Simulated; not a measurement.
**LiCN: a short molecular-dynamics run**

A trajectory of LiCN, a randomly packed cell with 12 atoms that was not relaxed first: 30 steps of 0.5 fs at constant energy, with velocities drawn for 100 K.

Program: an electronic-structure code. Level of theory: DFT PBE, plane waves, PAW, scalar-relativistic, no spin polarisation. These are calculated values, not measurements.

**1. The structure to begin with**

The cell holds 12 atoms (C4Li4N4): a = 6.253 Å, b = 6.325 Å, c = 5.769 Å, α = 92.47°, β = 93.88°, γ = 100.39°.

Structure file:

```xyz
12
Lattice="6.2102 -0.6923 0.2351 -0.4231 6.2717 -0.7062 -0.5698 0.3558 5.7294" Properties=species:S:1:pos:R:3 pbc="T T T"
Li    2.8349    2.8942    0.4445
Li    3.8356    2.7328    3.4408
Li    0.6304    4.3663    3.7114
Li    5.3005    0.1369    4.5148
C     0.1997    3.4177    1.1433
C     4.6341   -0.3838    1.2798
C     1.3025    1.7370    2.8702
C    -0.0249    5.8545    1.4564
N     5.2562    3.9470   -0.2166
N     1.8964    0.3261    0.5344
N     2.5672    0.3919    4.3449
N     2.2537    5.3586    1.7360
```

**2. The run**

Contents of input.yaml:

```yaml
crystal:
  lattice:
    - [6.210222, -0.692311, 0.235134]
    - [-0.423107, 6.271699, -0.70619]
    - [-0.569838, 0.35578, 5.729375]
  atoms:
    - { symbol: Li, position: [0.502246, 0.510113, 0.119844] }
    - { symbol: Li, position: [0.708041, 0.478133, 0.630422] }
    - { symbol: Li, position: [0.214071, 0.678831, 0.722667] }
    - { symbol: Li, position: [0.928783, 0.081252, 0.759903] }
    - { symbol: C, position: [0.09304, 0.540335, 0.262339] }
    - { symbol: C, position: [0.764795, 0.012247, 0.19349] }
    - { symbol: C, position: [0.276729, 0.277796, 0.523838] }
    - { symbol: C, position: [0.092287, 0.923005, 0.364182] }
    - { symbol: "N", position: [0.897328, 0.727536, 0.015048] }
    - { symbol: "N", position: [0.319253, 0.082111, 0.090285] }
    - { symbol: "N", position: [0.486993, 0.073847, 0.747463] }
    - { symbol: "N", position: [0.459104, 0.882802, 0.392978] }
kpoints:
  mp_grid: { grid: [3, 3, 3] }
magnetization:
  spin_polarized: false
scf:
  occupations: { method: gaussian, width: 0.1 }
hamiltonian:
  pseudopotentials: { kind: paw }
  xc: pbe
basis:
  ecutwfc: 420
md:
  timestep: 0.5
  n_steps: 30
  ensemble: nve
  temperature: 100.0
  initial_velocities: maxwell_boltzmann
  seed: 662066
```

Launch:

```
$ dft run input.yaml --threads 2 --pin off --max-ram 2560MiB --backend cpu --events-out ev --progress --plain --runs-dir out
```

Standard output:

```text
Warning: md: disabling space-group detection — thermal motion breaks the input geometry's symmetry, so no spatial operation reduces the k-mesh or symmetrises the density; time reversal is kept, so that k and −k are solved as one point where they differ and the mesh holds both, and exact exchange and, on two spinor components, a DFT+U term hold to it where the run has them: on two components no moment then forms, and a state that bears one, which a typed moment (crystal.atoms[].spin; refused beside efield: under a hybrid functional) reaches, can lie lower, under hf by electronvolts; crystal.symmetry.detect: false (a key that needs symmetry detection or time reversal refuses this as the deck is read) with time_reversal: false beside it drops time reversal too
Warning: RAYON_NUM_THREADS=2 ignored (pool sized by the plan → 2); use --threads N
Engine: dft, x86_64-unknown-linux-gnu
Pseudopotentials: kind: paw
Pseudopotential: Li, paw, valence charge 3, recommended cutoff 420 eV (normal), Li.paw
Pseudopotential: C, paw, valence charge 4, recommended cutoff 420 eV (normal), C.paw
Pseudopotential: N, paw, valence charge 5, recommended cutoff 420 eV (normal), N.paw
Functional definition: PBE
  parameter kappa = 0.804
  parameter beta = 0.06672455060314922
  exchange = pbe_x(kappa = kappa, mu = beta*pi^2/3)
  correlation = pbe_c(beta = beta)
Crystal: 12 atoms, lattice volume = 223.560 Å³
Basis set: ecut = 420 eV, 4387 PW (Γ), exchange–correlation on 90×90×80 points (8 copies of the dense FFT grid, shifted against one another)
Bands: 36, of which v1, the nominal top of the filled ones, is band 24 counted from 1 (23 counted from 0)
Symmetry: 1 space group operations
k-points: 14 of 27 (time reversal used)
Non-local potential: Li, projectors of the file, l = 0: 3, l = 1: 2, l = 2: 1
Non-local potential: C, projectors of the file, l = 0: 2, l = 1: 2, l = 2: 1
Non-local potential: N, projectors of the file, l = 0: 2, l = 1: 2, l = 2: 1
PAW form: soft (Blöchl's): semilocal exchange-correlation on the pseudo side does not see the compensation charge
PAW one-centre angular grid: Li, 110 points (default); XC on 64 Gauss nodes
PAW one-centre angular grid: C, 110 points (default); XC on 64 Gauss nodes
PAW one-centre angular grid: N, 110 points (default); XC on 64 Gauss nodes
Initial density: superposition of atomic densities (neutral atoms: chi_scale 0, normalization atom), corrected by the library's trained network
Initial wavefunctions: pseudopotential atomic-orbital guess
Functional: x = pbe(κ = 0.804, μ = 0.2195149727645171), c = pbe(β = 0.06672455060314922)
SCF iter   1: F=—  HF=-3323.600329 eV  |F-HF|=—  |Δ(HF+E_count)|=         —  Δρ=8.53e-3  dr2=1.75e-1  ethr=1.77e-3  ⟨swp⟩=6.3  Hψ=1878  notcnv=0
preconditioner: auto → Kerker (q_TF=auto, 2.111 Å⁻¹)  [metal: Δε(μ)=0.067 eV  Ē_g=6.703 eV  σ=0.100 eV  W_gap=0.36  n_scr=32 (ndim 8)  ℏωp=15.7 eV  f_vac=0.006  D(μ)=8.39/eV (n_scr^D=76)]
SCF iter   2: F=—  HF=-3323.583039 eV  |F-HF|=—  |Δ(HF+E_count)|=   1.73e-2  Δρ=3.94e-3  dr2=4.31e-2  ethr=3.65e-4  ⟨swp⟩=1.0  Hψ=616  notcnv=0
SCF iter   3: F=—  HF=-3323.579866 eV  |F-HF|=—  |Δ(HF+E_count)|=   3.17e-3  Δρ=6.93e-4  dr2=3.16e-3  ethr=8.98e-5  ⟨swp⟩=1.4  Hψ=502  notcnv=0
SCF iter   4: F=—  HF=-3323.579937 eV  |F-HF|=—  |Δ(HF+E_count)|=   7.09e-5  Δρ=3.00e-4  dr2=6.33e-4  ethr=6.58e-6  ⟨swp⟩=2.0  Hψ=651  notcnv=0
SCF iter   5: F=—  HF=-3323.579965 eV  |F-HF|=—  |Δ(HF+E_count)|=   2.81e-5  Δρ=1.06e-4  dr2=7.31e-5  ethr=1.32e-6  ⟨swp⟩=2.4  Hψ=634  notcnv=0
SCF iter   6: F=—  HF=-3323.579937 eV  |F-HF|=—  |Δ(HF+E_count)|=   2.84e-5  Δρ=3.65e-5  dr2=6.35e-6  ethr=1.52e-7  ⟨swp⟩=2.0  Hψ=606  notcnv=0
SCF iter   7: F=—  HF=-3323.579890 eV  |F-HF|=—  |Δ(HF+E_count)|=   4.72e-5  Δρ=1.36e-5  dr2=1.13e-6  ethr=1.32e-8  ⟨swp⟩=2.1  Hψ=610  notcnv=0
SCF iter   8: F=—  HF=-3323.579890 eV  |F-HF|=—  |Δ(HF+E_count)|=   4.41e-7  Δρ=5.63e-6  dr2=2.22e-7  ethr=2.35e-9  ⟨swp⟩=2.1  Hψ=628  notcnv=0
SCF iter   9: F=—  HF=-3323.579890 eV  |F-HF|=—  |Δ(HF+E_count)|=   4.93e-8  Δρ=2.40e-6  dr2=3.52e-8  ethr=4.62e-10  ⟨swp⟩=2.0  Hψ=597  notcnv=0
SCF iter  10: F=-3323.579890 eV  HF=-3323.579890 eV  |F-HF|=3.46e-11  |Δ(HF+E_count)|=   6.65e-9  Δρ=9.93e-7  dr2=5.38e-9  ethr=2.50e-11  ⟨swp⟩=3.8  Hψ=1263  notcnv=0
SCF 1 converged in 10 iterations: F = -3323.579890 eV  dr2 = 5.38e-9
md step     0: t =     0.00 fs  T =   100.0 K  F+E_penalty+E_count = -3323.57989019 eV  E_kin = 0.142186 eV  conserved = -3323.43770419 eV  (10 SCF iters)
[... from here on, the SCF cycles and remarks between the steps are left out, and one step in 2 is shown ...]
md step     1: t =     0.50 fs  T =   107.7 K  F+E_penalty+E_count = -3323.59089133 eV  E_kin = 0.153194 eV  conserved = -3323.43769718 eV  (6 SCF iters)
md step     3: t =     1.50 fs  T =   136.6 K  F+E_penalty+E_count = -3323.63192692 eV  E_kin = 0.194251 eV  conserved = -3323.43767635 eV  (6 SCF iters)
md step     5: t =     2.50 fs  T =   184.2 K  F+E_penalty+E_count = -3323.69951043 eV  E_kin = 0.261865 eV  conserved = -3323.43764568 eV  (2 SCF iters)
md step     7: t =     3.50 fs  T =   251.8 K  F+E_penalty+E_count = -3323.79560673 eV  E_kin = 0.358003 eV  conserved = -3323.43760391 eV  (2 SCF iters)
md step     9: t =     4.50 fs  T =   341.4 K  F+E_penalty+E_count = -3323.92290259 eV  E_kin = 0.485353 eV  conserved = -3323.43754911 eV  (2 SCF iters)
md step    11: t =     5.50 fs  T =   455.3 K  F+E_penalty+E_count = -3324.08491560 eV  E_kin = 0.647436 eV  conserved = -3323.43747939 eV  (2 SCF iters)
md step    13: t =     6.50 fs  T =   596.9 K  F+E_penalty+E_count = -3324.28611735 eV  E_kin = 0.848724 eV  conserved = -3323.43739343 eV  (3 SCF iters)
md step    15: t =     7.50 fs  T =   770.0 K  F+E_penalty+E_count = -3324.53205707 eV  E_kin = 1.094767 eV  conserved = -3323.43729000 eV  (3 SCF iters)
md step    17: t =     8.50 fs  T =   979.2 K  F+E_penalty+E_count = -3324.82946433 eV  E_kin = 1.392296 eV  conserved = -3323.43716872 eV  (3 SCF iters)
md step    19: t =     9.50 fs  T =  1230.3 K  F+E_penalty+E_count = -3325.18629794 eV  E_kin = 1.749267 eV  conserved = -3323.43703089 eV  (3 SCF iters)
md step    21: t =    10.50 fs  T =  1529.6 K  F+E_penalty+E_count = -3325.61170532 eV  E_kin = 2.174825 eV  conserved = -3323.43688002 eV  (3 SCF iters)
md step    23: t =    11.50 fs  T =  1884.3 K  F+E_penalty+E_count = -3326.11587473 eV  E_kin = 2.679154 eV  conserved = -3323.43672100 eV  (3 SCF iters)
md step    25: t =    12.50 fs  T =  2302.1 K  F+E_penalty+E_count = -3326.70981306 eV  E_kin = 3.273255 eV  conserved = -3323.43655822 eV  (3 SCF iters)
md step    27: t =    13.50 fs  T =  2791.2 K  F+E_penalty+E_count = -3327.40513207 eV  E_kin = 3.968739 eV  conserved = -3323.43639324 eV  (3 SCF iters)
md step    29: t =    14.50 fs  T =  3360.2 K  F+E_penalty+E_count = -3328.21394686 eV  E_kin = 4.777723 eV  conserved = -3323.43622355 eV  (3 SCF iters)
md step    30: t =    15.00 fs  T =  3677.4 K  F+E_penalty+E_count = -3328.66488293 eV  E_kin = 5.228751 eV  conserved = -3323.43613159 eV  (9 SCF iters)
SCF converged after 9 iterations
Free energy (F): -3328.664883 eV
Harris-Foulkes:  -3328.664883 eV  (|F-HF|=4.64e-9)
Internal energy: -3328.628241 eV  (E = F + TS)
E sigma→0 (E₀):  -3328.646562 eV
Entropy (-TS):   -0.036642 eV (-3.054 meV/atom)
Fermi energy:    0.920024 eV
--- Per-component energies (eV) ---
  E_band       = -552.554803
  E_kinetic    = 834.743898
  E_local      = -2382.707367  (includes V_loc(G=0)·N_el)
  E_nonlocal   = 163.843162
  E_hartree    = 757.232894
  E_xc         = -438.816573
  E_vxc        = -549.304580  (∫ρ·V_xc dr)
  E_paw        = -973.001776  (= ΣΔE_a)
  E_vpaw       = -133.595786  (= ΣTr[D̂ρ^β])
  E_aug_tail   = 0.000365  (compensation charges beyond the density's cutoff)
  E_ewald      = -1289.922845
  E_smearing   = -0.036642  (= −TS)
  E_closure    = -0.000000  (closes the sum)
  Σ components = -3328.664883   (vs F -3328.664883, Δ=0.00e0)
--- Forces (eV/Å), atoms counted from 1 ---
  atom   1  Li    -0.20570271    -0.08180003     0.31689606
  atom   2  Li    -0.20572320    -0.36198637     0.11864555
  atom   3  Li     0.12004143     0.61649630    -0.39124736
  atom   4  Li    -0.03051229    -0.28515179     0.21894579
  atom   5  C     -2.26436803     3.90438630    -2.44303561
  atom   6  C      0.65397311    -1.85633556     0.64963120
  atom   7  C      1.88889122    -2.61620019     1.80856220
  atom   8  C      0.34988466     0.30407393    -2.93766045
  atom   9  N      1.26651149    -0.92489860     2.99192662
  atom  10  N     -1.39000641    -1.56221321     5.16007038
  atom  11  N     -1.29898735     1.60029569    -3.74202286
  atom  12  N      1.11604387     1.26333038    -1.75067940
  max |Σ_I F_I| component: 4.58e-5 eV/Å
--- MD trajectory: 30 steps, t = 0.0 → 15.0 fs ---
  final state: T = 3677.4 K   F+E_penalty+E_count = -3328.66488293 eV   E_kin = 5.228751 eV
  conserved energy: peak-to-peak 1.573e-3 eV (1.311e-4 eV/atom) over 15.0 fs
```

Wall time 91 s (2 threads of Intel Xeon Platinum 8375C at 2.90GHz (Ice Lake), shared host); peak memory 0.56 GiB.

**3. The trajectory**

One step in 2; energies are changes from step 0; msd is the mean square displacement from the start, the centre of mass held:

```csv
time (fs),T (K),potential energy change (meV/atom),total energy change (meV/atom),msd N (Å²),msd C (Å²),msd Li (Å²)
0.0,100,0.0,0.00,0.000,0.000,0.000
1.0,120,-2.4,0.00,0.000,0.000,0.000
2.0,158,-6.9,0.00,0.000,0.000,0.000
3.0,215,-13.7,0.01,0.000,0.000,0.000
4.0,294,-22.9,0.01,0.001,0.000,0.000
5.0,395,-35.0,0.02,0.002,0.000,0.000
6.0,522,-50.0,0.02,0.003,0.001,0.001
7.0,679,-68.6,0.03,0.004,0.002,0.001
8.0,870,-91.2,0.04,0.006,0.003,0.001
9.0,1099,-118.3,0.05,0.009,0.005,0.002
10.0,1373,-150.8,0.06,0.013,0.007,0.002
11.0,1700,-189.4,0.08,0.018,0.011,0.003
12.0,2085,-235.1,0.09,0.024,0.015,0.004
13.0,2537,-288.7,0.10,0.033,0.022,0.005
14.0,3065,-351.2,0.12,0.043,0.030,0.007
15.0,3677,-423.7,0.13,0.055,0.041,0.008
```

time (fs), T (K) and a bar:
```
      0.0        100 
      0.5        108 
      1.5        137 
      2.0        158 
      2.5        184 #
      3.5        252 #
      4.0        294 ##
      4.5        341 ##
      5.0        395 ##
      6.0        522 ####
      6.5        597 ####
      7.0        679 #####
      8.0        870 ######
      8.5        979 #######
      9.0       1099 ########
     10.0       1373 ###########
     10.5       1530 ############
     11.0       1700 #############
     11.5       1884 ###############
     12.5       2302 ##################
     13.0       2537 ####################
     13.5       2791 #######################
     14.5       3360 ###########################
     15.0       3677 ##############################
```

Pair distribution over the second half of the run:

```csv
r (Å),g Li–C,g Li–N
0.68,0.00,0.00
0.84,0.00,0.00
1.00,0.00,0.00
1.16,0.00,0.00
1.32,0.00,0.00
1.48,0.00,0.00
1.64,0.00,0.00
1.80,0.00,0.00
1.96,0.00,0.00
2.12,0.00,0.00
2.28,0.00,0.00
2.44,0.00,0.00
2.60,0.30,1.17
2.76,4.24,4.12
```

**4. Positions and forces**

Positions (Å) and forces (eV/Å):

```xyz
12
Lattice="6.210 -0.692 0.235 -0.423 6.272 -0.706 -0.570 0.356 5.729" Properties=species:S:1:pos:R:3:forces:R:3 pbc="T T T" time_fs=2.0 T=158 dE=-0.0824
Li    2.837    2.892    0.449   -0.063   -0.094    0.401
Li    3.825    2.739    3.439   -0.238   -0.142    0.131
Li    0.630    4.367    3.711   -0.002    0.677   -0.345
Li    5.303    0.142    4.514   -0.019   -0.481    0.300
C     0.194    3.415    1.138   -0.879    2.153   -0.668
C     4.636   -0.379    1.277    0.324   -2.240    0.599
C     1.305    1.733    2.872    0.603   -1.583    0.230
C    -0.021    5.855    1.454    0.771    0.112   -1.892
N     5.256    3.944   -0.207    0.121    0.151    1.772
N     1.899    0.322    0.546    0.117   -0.628    1.750
N     2.561    0.384    4.340   -0.987    0.635   -1.373
N     2.260    5.372    1.727    0.252    1.440   -0.905
12
Lattice="6.210 -0.692 0.235 -0.423 6.272 -0.706 -0.570 0.356 5.729" Properties=species:S:1:pos:R:3:forces:R:3 pbc="T T T" time_fs=4.0 T=294 dE=-0.2753
Li    2.838    2.889    0.455   -0.067   -0.096    0.394
Li    3.813    2.745    3.438   -0.232   -0.158    0.132
Li    0.630    4.370    3.708    0.003    0.675   -0.344
Li    5.305    0.143    4.515   -0.019   -0.469    0.291
C     0.185    3.418    1.130   -0.982    2.252   -0.789
C     4.639   -0.382    1.276    0.302   -2.239    0.645
C     1.310    1.724    2.875    0.677   -1.648    0.304
C    -0.015    5.855    1.445    0.749    0.145   -1.988
N     5.255    3.941   -0.192    0.185    0.083    1.835
N     1.901    0.317    0.563   -0.002   -0.673    2.046
N     2.551    0.377    4.331   -0.962    0.654   -1.554
N     2.267    5.389    1.715    0.349    1.473   -0.973
12
Lattice="6.210 -0.692 0.235 -0.423 6.272 -0.706 -0.570 0.356 5.729" Properties=species:S:1:pos:R:3:forces:R:3 pbc="T T T" time_fs=5.5 T=455 dE=-0.5050
Li    2.838    2.886    0.461   -0.073   -0.097    0.388
Li    3.803    2.748    3.437   -0.229   -0.175    0.133
Li    0.630    4.376    3.705    0.010    0.674   -0.343
Li    5.307    0.143    4.517   -0.020   -0.457    0.283
C     0.176    3.426    1.123   -1.085    2.369   -0.914
C     4.643   -0.388    1.277    0.301   -2.242    0.687
C     1.314    1.713    2.878    0.761   -1.722    0.391
C    -0.009    5.856    1.434    0.712    0.171   -2.089
N     5.256    3.939   -0.178    0.248    0.022    1.906
N     1.903    0.312    0.579   -0.124   -0.717    2.341
N     2.543    0.373    4.322   -0.950    0.679   -1.737
N     2.273    5.405    1.704    0.449    1.495   -1.045
12
Lattice="6.210 -0.692 0.235 -0.423 6.272 -0.706 -0.570 0.356 5.729" Properties=species:S:1:pos:R:3:forces:R:3 pbc="T T T" time_fs=7.5 T=770 dE=-0.9522
Li    2.839    2.882    0.471   -0.086   -0.097    0.378
Li    3.788    2.752    3.437   -0.224   -0.202    0.132
Li    0.630    4.386    3.700    0.023    0.671   -0.344
Li    5.309    0.141    4.521   -0.022   -0.437    0.271
C     0.161    3.443    1.111   -1.256    2.580   -1.130
C     4.647   -0.403    1.280    0.325   -2.244    0.753
C     1.323    1.694    2.883    0.911   -1.853    0.549
C     0.001    5.857    1.413    0.634    0.211   -2.263
N     5.256    3.936   -0.155    0.356   -0.080    2.036
N     1.905    0.303    0.606   -0.330   -0.800    2.837
N     2.529    0.370    4.305   -0.946    0.735   -2.050
N     2.282    5.429    1.688    0.616    1.517   -1.170
12
Lattice="6.210 -0.692 0.235 -0.423 6.272 -0.706 -0.570 0.356 5.729" Properties=species:S:1:pos:R:3:forces:R:3 pbc="T T T" time_fs=9.5 T=1230 dE=-1.6064
Li    2.839    2.877    0.483   -0.104   -0.096    0.366
Li    3.773    2.755    3.438   -0.220   -0.237    0.130
Li    0.630    4.401    3.692    0.042    0.665   -0.348
Li    5.311    0.136    4.526   -0.024   -0.410    0.258
C     0.143    3.468    1.095   -1.467    2.858   -1.404
C     4.653   -0.425    1.285    0.381   -2.229    0.812
C     1.335    1.670    2.889    1.103   -2.020    0.764
C     0.013    5.859    1.386    0.528    0.257   -2.475
N     5.258    3.933   -0.125    0.502   -0.217    2.213
N     1.907    0.292    0.641   -0.580   -0.923    3.446
N     2.513    0.369    4.283   -0.965    0.830   -2.437
N     2.292    5.457    1.668    0.804    1.523   -1.325
12
Lattice="6.210 -0.692 0.235 -0.423 6.272 -0.706 -0.570 0.356 5.729" Properties=species:S:1:pos:R:3:forces:R:3 pbc="T T T" time_fs=11.0 T=1700 dE=-2.2734
Li    2.839    2.874    0.494   -0.123   -0.095    0.356
Li    3.760    2.756    3.439   -0.216   -0.268    0.128
Li    0.630    4.414    3.685    0.058    0.658   -0.355
Li    5.313    0.130    4.531   -0.027   -0.385    0.247
C     0.126    3.492    1.080   -1.652    3.108   -1.645
C     4.659   -0.447    1.291    0.447   -2.189    0.833
C     1.346    1.647    2.896    1.277   -2.164    0.968
C     0.023    5.861    1.360    0.444    0.289   -2.642
N     5.261    3.930   -0.099    0.645   -0.351    2.380
N     1.907    0.282    0.674   -0.789   -1.051    3.952
N     2.498    0.369    4.262   -1.001    0.943   -2.769
N     2.302    5.482    1.650    0.937    1.506   -1.452
12
Lattice="6.210 -0.692 0.235 -0.423 6.272 -0.706 -0.570 0.356 5.729" Properties=species:S:1:pos:R:3:forces:R:3 pbc="T T T" time_fs=13.0 T=2537 dE=-3.4642
Li    2.838    2.868    0.509   -0.157   -0.090    0.340
Li    3.743    2.756    3.441   -0.210   -0.314    0.123
Li    0.631    4.434    3.674    0.084    0.642   -0.369
Li    5.315    0.121    4.539   -0.030   -0.342    0.231
C     0.098    3.534    1.055   -1.934    3.486   -2.013
C     4.667   -0.481    1.301    0.556   -2.074    0.795
C     1.364    1.610    2.908    1.550   -2.375    1.315
C     0.038    5.865    1.318    0.358    0.314   -2.837
N     5.265    3.926   -0.059    0.900   -0.588    2.652
N     1.905    0.267    0.727   -1.087   -1.273    4.623
N     2.477    0.372    4.227   -1.096    1.182   -3.247
N     2.317    5.517    1.624    1.066    1.433   -1.614
12
Lattice="6.210 -0.692 0.235 -0.423 6.272 -0.706 -0.570 0.356 5.729" Properties=species:S:1:pos:R:3:forces:R:3 pbc="T T T" time_fs=15.0 T=3677 dE=-5.0850
Li    2.836    2.862    0.527   -0.206   -0.082    0.317
Li    3.724    2.755    3.444   -0.206   -0.362    0.119
Li    0.632    4.459    3.661    0.120    0.616   -0.391
Li    5.316    0.111    4.548   -0.031   -0.285    0.219
C     0.064    3.587    1.024   -2.264    3.904   -2.443
C     4.677   -0.523    1.313    0.654   -1.856    0.650
C     1.387    1.566    2.923    1.889   -2.616    1.809
C     0.054    5.869    1.266    0.350    0.304   -2.938
N     5.272    3.920   -0.011    1.267   -0.925    2.992
N     1.900    0.248    0.792   -1.390   -1.562    5.160
N     2.453    0.379    4.183   -1.299    1.600   -3.742
N     2.334    5.557    1.593    1.116    1.263   -1.751
```

**5. Results**

```
                             quantity                            value
                               length               30 steps of 0.5 fs
     temperature, first and last step                   100 and 3677 K
             temperature, second half  mean 1953 K, from 770 to 3677 K
        potential energy, second half     -220 meV/atom from the start
   largest change of the total energy                    0.13 meV/atom
mean square displacement, second half    N 0.024, C 0.015, Li 0.004 Å²
```

The temperature starts at 100 K and averages 1953 K in the second half, where it still rises, from 770 to 3677 K; the start was no minimum (force components up to 2.3 eV/Å), and the potential energy that it sheds (220 meV/atom) turns into motion. The total energy strays from its start by at most 0.13 meV/atom, under 0.1 % of the mean kinetic energy, which is good for a step of 0.5 fs. Over the second half N atoms stand 0.2 Å (root mean square) from where they began, and the farthest move is 0.3 Å. A run of 15 fs with 12 atoms shows the motion but fixes no equilibrium value.
